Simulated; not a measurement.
# Is this Al₄Co₃Ru structure stable?

The structure comes from a generated guess, relaxed at this level; another structure or a mixture of phases may lie lower.

Method: DFT PBE, scalar-relativistic, plane waves, PAW. The final run on the 8-atom cell used 420 eV, a Γ-centred 8×8×12 mesh, 0.10 eV smearing and no spin polarisation.

```cif
data_structure
_symmetry_space_group_name_H-M 'P4/mmm'
_symmetry_Int_Tables_number 123
_cell_length_a 5.7747
_cell_length_b 5.7747
_cell_length_c 2.9181
_cell_angle_alpha 90.000
_cell_angle_beta 90.000
_cell_angle_gamma 90.000
_cell_volume 97.31
loop_
_atom_site_label
_atom_site_type_symbol
_atom_site_symmetry_multiplicity
_atom_site_Wyckoff_symbol
_atom_site_fract_x
_atom_site_fract_y
_atom_site_fract_z
_atom_site_occupancy
Al1 Al 4 j 0.74705 0.74705 0.00000 1
Co1 Co 2 e 0.00000 0.50000 0.50000 1
Co2 Co 1 d 0.50000 0.50000 0.50000 1
Ru1 Ru 1 b 0.00000 0.00000 0.50000 1
```

Formation energies are uncorrected and refer to the elements' standard structures at the same level.

Q: These tests were run: energy against the elements; random kick, then relaxation without symmetry; phonons at Γ. What do they show?

A:

```tsv
test	result
energy against the elements	−0.60 eV/atom
random kick, then relaxation without symmetry	returns
phonons at Γ	lowest optical mode 161 cm⁻¹
```

It fails none of these tests. Other phases of the system weren't compared here, so this isn't yet thermodynamic stability. Phonons away from Γ weren't computed.

Trial moments died out on the coarse mesh, so the last step has no spin; another magnetic start might hold. The kick test ran on a coarse mesh. The run for the phonons used an 8×8×12 k mesh and Fermi–Dirac smearing of 0.15 eV. Another cell of Al4Co3Ru relaxed alike, in Im-3m, lies 13 meV/atom lower, so this cell isn't the stable form at this level.

Wall-clock times, where recorded: PBE single point (8 atoms), 24 s; PBE cell relaxation (3 runs, 8 atoms), 16 to 92 s each; PBE phonon run, 16 min. They ran on one thread of AMD EPYC 9R45 (Zen 5). Launch command: `dft run input.yaml --threads 1 --pin off --max-ram 2560MiB --backend cpu --events-out ev --progress --plain --runs-dir out`. This isn't a like-for-like benchmark. The hosts were shared, and the program was a development build.
